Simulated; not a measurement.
Theory: DFT PBE, scalar-relativistic, plane waves, PAW. The screen uses 420 eV, coarse Γ-centred meshes (up to 0.6 Å⁻¹ on the start cell), Gaussian smearing of 0.2 eV, tolerances of 0.08 eV/Å and 0.8 GPa and 16 steps at most, with the symmetry of each start kept. No spin polarisation. Energies are free energies per atom, good to about 0.1 eV/atom between metallic cells, end volumes are rough, and groups of ends are read at 0.1 Å.

Two unrelaxed guesses for Hf2ScO2:

A.

Space group P4mm (No. 99). a = 4.271 Å, b = 4.271 Å, c = 4.867 Å, α = 90.00°, β = 90.00°, γ = 90.00°
```csv
atom,site,symmetry,x,y,z
Hf,2c,2mm.,0.5000,0.0000,0.9863
Sc,1b,4mm,0.5000,0.5000,0.3582
O,2c,2mm.,0.5000,0.0000,0.6187
```

B.

Space group P6_3/mmc (No. 194). a = 3.250 Å, b = 3.250 Å, c = 15.740 Å, α = 90.00°, β = 90.00°, γ = 120.00°
```tsv
atom	site	symmetry	x	y	z
Hf	4f	3m.	0.6667	0.3333	0.4167
Sc	2c	-6m2	0.3333	0.6667	0.2500
O	4e	3m.	0.0000	0.0000	0.3383
```

Question: Compare their energies before and after the relaxation.

Answer: As given, B is lower by 1.09 eV/atom. Relaxed, B is lower by 0.31 eV/atom, so the order holds. A goes from P4mm at 17.8 Å³/atom to P4/mmm at 17.2 Å³/atom and gains 0.82 eV/atom. B goes from P6_3/mmc at 14.4 Å³/atom to P6_3/mmc at 13.9 Å³/atom and gains 0.04 eV/atom. The closest pair in A goes from Hf–O at 1.79 Å to Hf–O at 2.09 Å. The closest pair in B goes from Hf–O at 2.25 Å to Sc–O at 2.29 Å. At the end: counting O atoms around Hf and Sc (those within 1.25 times the shortest such distance or 1.15 times the sum of covalent radii, 1.27 where that leaves under three), A has Hf 2, Sc 4 and B has Hf 3, Sc 6.

Spin–orbit coupling, which can matter for Hf, is left out.

Run times: of two of the runs behind this (PBE cell relaxation; inputs of 5 to 10 atoms), the shorter took 51 s of wall time and the longer 2 min, on one thread of AMD EPYC 7R43 (Zen 3). Launch command: `dft run input.yaml --threads 1 --pin off --max-ram 2560MiB --backend cpu --events-out ev --progress --plain --runs-dir out`. The hosts were shared, and the program was a development build.
